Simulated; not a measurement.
Computed with DFT PBE, scalar-relativistic, plane waves, PAW. Settings: cutoff 420 eV, Γ-centred meshes spaced at most about 0.3 Å⁻¹, and about 0.25 Å⁻¹ or finer for metals (2π included), Gaussian smearing. No spin polarisation in the final relaxations.

Temperature and zero-point effects are left out.

Two relaxed structures of ZnBiO:

A.

```
CELL_PARAMETERS angstrom
2.97706 0.00000 0.00000
0.00000 2.97706 0.00000
0.00000 0.00000 7.02966
ATOMIC_POSITIONS crystal
Zn 0.50000 0.50000 0.50000
Bi 0.00000 0.00000 0.00000
O 0.00000 0.00000 0.50000
```

B.

```
CELL_PARAMETERS angstrom
3.81127 0.00000 0.00000
0.00000 3.81127 0.00000
0.00000 0.00000 4.01888
ATOMIC_POSITIONS crystal
Zn 0.50000 0.50000 0.50000
Bi 0.00000 0.00000 0.00000
O 0.50000 0.50000 0.00000
```

Task: Which is lower in energy, and by how much?

Result: A is lower, by 157 meV/atom. A has space group P4/mmm (No. 123), 20.8 Å³/atom and no gap on its mesh; B has space group P4/mmm (No. 123), 19.5 Å³/atom and no gap. Counting O atoms around Bi and Zn (those within 1.25 times the shortest such distance or 1.15 times the sum of covalent radii, 1.27 where that leaves under three; the shortest distance is added where it exceeds 1.18 times the sum of covalent radii), A has Zn 4, Bi 2 from 3.5 Å and B has Zn 2, Bi 4 from 2.7 Å. Both come from invented guesses. A third cell relaxed alike, in P6_3/mmc, lies 167 meV/atom below the lower of the two.

Weakly bound directions are ill-defined at this level, which has no dispersion term (P4/mmm at 20.8 Å³/atom), and this can change margins and order among such cells. These runs have no spin–orbit coupling, which can matter for Bi. In P4/mmm at 20.8 Å³/atom, P4/mmm at 19.5 Å³/atom an odd number of electrons in the primitive cell allows no gap without spin; a larger cell or a magnetic state could open one. Cells relaxed within their symmetry can be saddle points.

Run times: 3 of the runs behind this (PBE cell relaxation; inputs of 3 to 6 atoms) needed 33 s to 2.1 min of wall time each, on one thread of Intel Xeon at 2.6 GHz (Ice Lake). Launch command: `dft run input.yaml --threads 1 --pin off --max-ram 2560MiB --backend cpu --events-out ev --progress --plain --runs-dir out`. The hosts were shared, so the times are rough. The program was a development build.
